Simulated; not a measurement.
The calculation used DFT PBE, scalar-relativistic, plane waves, PAW. Several structures of Zr4ScCu were relaxed, and the powder pattern of one of them was computed from 10° to 70° in 2θ (λ = 1.5406 Å; lines under 1 % are left out).

Cu Kα1 powder pattern (kinematic, no thermal factors).
```
2θ (°)  relative intensity
 17.27                  57
 18.89                  37
 26.56                   9
 29.13                   7
 32.10                  22
 34.73                  82
 34.95                  32
 37.30                 100
 37.51                  65
 38.33                   9
 39.83                  80
 41.56                  12
 42.32                   9
 42.88                  39
 45.41                   5
 48.18                   3
 48.85                   9
 50.18                  12
 50.83                   2
 52.20                  19
 53.54                   5
 54.71                   6
 57.14                  28
 60.31                   4
 60.39                  15
 62.40                  14
 63.17                   8
 63.88                   3
 64.86                   2
 65.89                  12
 67.13                  23
 67.20                   5
 67.54                  16
 69.23                  15
```

Task: Which structure gives it?
A. Space group P6/mmm (No. 191), hexagonal, a = 5.029 Å, c = 5.820 Å. Zr is surrounded by 5 Zr at 2.87–2.95 Å, 3 Cu at 3.24 Å and 3 Sc at 3.26 Å; Sc has 2 Cu at 2.91 Å and 12 Zr at 3.26 Å; Cu is surrounded by 2 Sc at 2.91 Å and 12 Zr at 3.24 Å.
B. Space group P-3m1 (No. 164), trigonal, a = 3.226 Å, c = 14.593 Å. Zr on its first site is surrounded by 9 Zr at 3.12–3.23 Å and 3 Sc at 3.26 Å; Sc is surrounded by 6 Sc at 3.23 Å and 6 Zr at 3.26 Å; Cu is surrounded by 6 Zr at 2.82 Å and 6 Cu at 3.23 Å; 1 more site not described.
C. Space group P2_1/m (No. 11), monoclinic, a = 5.605 Å, b = 3.256 Å, c = 14.381 Å, β = 90.1°. Around Zr on its first site lie 9 Zr at 2.97–3.40 Å and 3 Sc at 3.27–3.36 Å; Sc is surrounded by 6 Sc at 3.20–3.29 Å and 6 Zr at 3.20–3.36 Å; Cu is surrounded by 2 Cu at 2.56 Å and 6 Zr at 2.73–2.87 Å; 3 more sites not described.
D. Space group Cmmm (No. 65), orthorhombic, a = 6.127 Å, b = 9.386 Å, c = 4.792 Å. Around Zr on a site of symmetry m2m lie 2 Cu at 2.84 Å, 5 Zr at 2.96–3.03 Å, 1 Sc at 3.18 Å, 2 Sc at 3.42 Å and 2 Zr at 3.48 Å; Sc is surrounded by 2 Zr at 3.18 Å, 4 Zr at 3.42 Å and 8 Zr at 3.69 Å; Cu has 8 Zr at 2.80–2.84 Å; 1 more site not described.

Result: D. Its strongest line, at 2θ = 37.30°, has d = λ/(2 sin θ) = 2.409 Å and is the (1 3 1) reflection of the conventional Cmmm cell with a = 6.127 Å, b = 9.386 Å, c = 4.792 Å. The others have their strongest lines at 35.7° (A); 34.3° (B); 34.2° (C).

The cells needn't be stable.
